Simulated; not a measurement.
Theory: DFT PBE, scalar-relativistic, plane waves, PAW. All cells share a 420 eV cutoff and Γ-centred k meshes spaced about 0.3 Å⁻¹ or finer (0.25 for metals, 2π included). No spin polarisation.

Temperature and zero-point effects are left out.

Two relaxed structures of TaF4:

1.

```
Ta F
1.0
     6.08994    0.00000    0.00000
     0.00000    6.08994    0.00000
     0.00000    0.00000    5.16004
Ta F
2 8
Cartesian
  0.0000 0.0000 1.2900
  0.0000 0.0000 3.8700
  0.6423 1.5362 0.0000
  4.5537 0.6423 0.0000
  5.4476 4.5537 0.0000
  1.5362 5.4476 0.0000
  5.4476 1.5362 2.5800
  1.5362 0.6423 2.5800
  0.6423 4.5537 2.5800
  4.5537 5.4476 2.5800
```

2.

```
Ta F
1.0
    -2.06012    2.06012    4.53505
     2.06012   -2.06012    4.53505
     2.06012    2.06012   -4.53505
Ta F
1 4
Cartesian
  0.0000 0.0000 0.0000
  0.0000 0.0000 7.1842
  0.0000 2.0601 0.0000
  2.0601 0.0000 0.0000
  0.0000 0.0000 1.8859
```

Question: Which would you expect to be lower, and how large is the difference?

Answer: Cell 2 is lower, by 54 meV/atom. Cell 1 has space group P4/mcc (No. 124), 19.1 Å³/atom and no gap on its mesh; cell 2 has space group I4/mmm (No. 139), 15.4 Å³/atom and no gap. Counting F atoms around Ta (those within 1.25 times the shortest such distance or 1.15 times the sum of covalent radii; a plus sign parts nearer from farther groups), cell 1 has Ta 8 and cell 2 has Ta 2+4. Both come from trial cells of a structure search.

No dispersion correction is applied, so the spacing and binding between layers, chains or molecules are poorly described (P4/mcc, I4/mmm), and this can change margins and order among such cells. These runs have no spin–orbit coupling, which can matter for Ta. In I4/mmm an odd number of electrons in the primitive cell allows no gap without spin; a larger cell or a magnetic state could open one. A magnetic state wasn't ruled out in cells without spin, among them P4/mcc, I4/mmm. Trial moments fell under 0.15 μB along the way in P4/mcc; another start might hold them. Cells relaxed within their symmetry can be saddle points.

The lower cell is a layered, SnF4-type arrangement, the one known for NbF4: TaF6 octahedra share their four equatorial corners, leaving two terminal fluorines at 1.8859 Å against 2.0601 Å for the bridges. In the other cell every fluorine bridges, and face-sharing square antiprisms form chains with Ta–Ta contacts shorter than in the metal. Metal–metal bonding through the single d electron may repay part of the cost, but the crowding of fluoride ions within each shared face and the repulsion between Ta(IV) centres probably outweigh it. Strong π donation from the terminal fluorines should further favour the octahedral sheets. The chain cell is the less dense despite its higher coordination because the empty space lies between the chains.

The missing gap has a different setting in each case. The sheets hold isolated d¹ centres in a partly filled t2g band, where correlation could localise the electron, whereas the evenly spaced chain is open to Ta–Ta pairing. The ordering says nothing about stability against disproportionation into TaF5 and tantalum.

Wall times with 5 to 10 atoms in the input, where recorded: PBE single point (4 runs), 10 to 30 s each; PBE cell relaxation (2 runs), 24 to 48 s each. They ran on one thread of Arm Neoverse V2. Launch command: `dft run input.yaml --threads 1 --pin off --max-ram 2560MiB --backend cpu --events-out ev --progress --plain --runs-dir out`. This isn't a like-for-like benchmark. The hosts were shared, and the program was a development build.
